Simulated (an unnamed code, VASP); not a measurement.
SiO2 in VASP and in the unnamed code

```
Si O
1.0
     2.69825    0.00000    0.00000
    -1.34912    2.33675    0.00000
     0.00000    0.00000   27.62406
Si O
1 2
Cartesian
  0.0000 1.5578 9.0000
  1.3491 0.7789 9.9158
  0.0000 0.0000 8.0842
```

Alike in both runs: functional PBE; k mesh 12 × 12 × 1; occupations gaussian, width 0.02 eV; no spin polarisation.

The unnamed code relaxed the structure, and its values are those at the end. VASP's run is a single point on that final structure, the one shown.

|  | VASP | unnamed code |
| --- | --- | --- |
| version | VASP 6.6.1 | unnamed code |
| potentials or method | VASP PAW PBE potentials, release 64 (Si, O) | scalar-relativistic, plane waves, PAW |
| plane-wave cutoff (eV) | 520 | 420 |
| valence electrons in the cell | 16 | 16 |

|  | VASP | unnamed code | unnamed code less VASP |
| --- | --- | --- | --- |
| gap on the k mesh at the Fermi level (eV) | 6.57 | 6.60 | +0.026 |
| least direct gap on the mesh (eV) | 7.15 | 7.17 | +0.015 |
| rms of the force components (eV/Å) | 0.007 | 0.000 | -0.0065 |

The functional is the same, so the differences come from potentials, cutoffs and numerics. The unnamed code warned: «xc_potential_rough_in_thin_density».

Expect the measured gap to be larger: semilocal functionals such as PBE lack the derivative discontinuity.

How long it took:

|  | VASP | unnamed code |
| --- | --- | --- |
| wall time | not given | 1.1 s |
| run on | 1 core | 8 threads |
| processor | Intel Xeon 6975P-C (Granite Rapids) | Intel Xeon 6975P-C (Granite Rapids) |
| launch command | `mpirun -np 1 vasp_std > vasp.out` | `dft run input.yaml --threads 8 --pin off --max-ram 18432MiB --backend cpu --events-out ev --progress --plain --runs-dir out` |

Each run was timed once on a shared host, so it is rough. The unnamed code's time covers its whole relaxation, of 2 steps. The unnamed code was a development build.
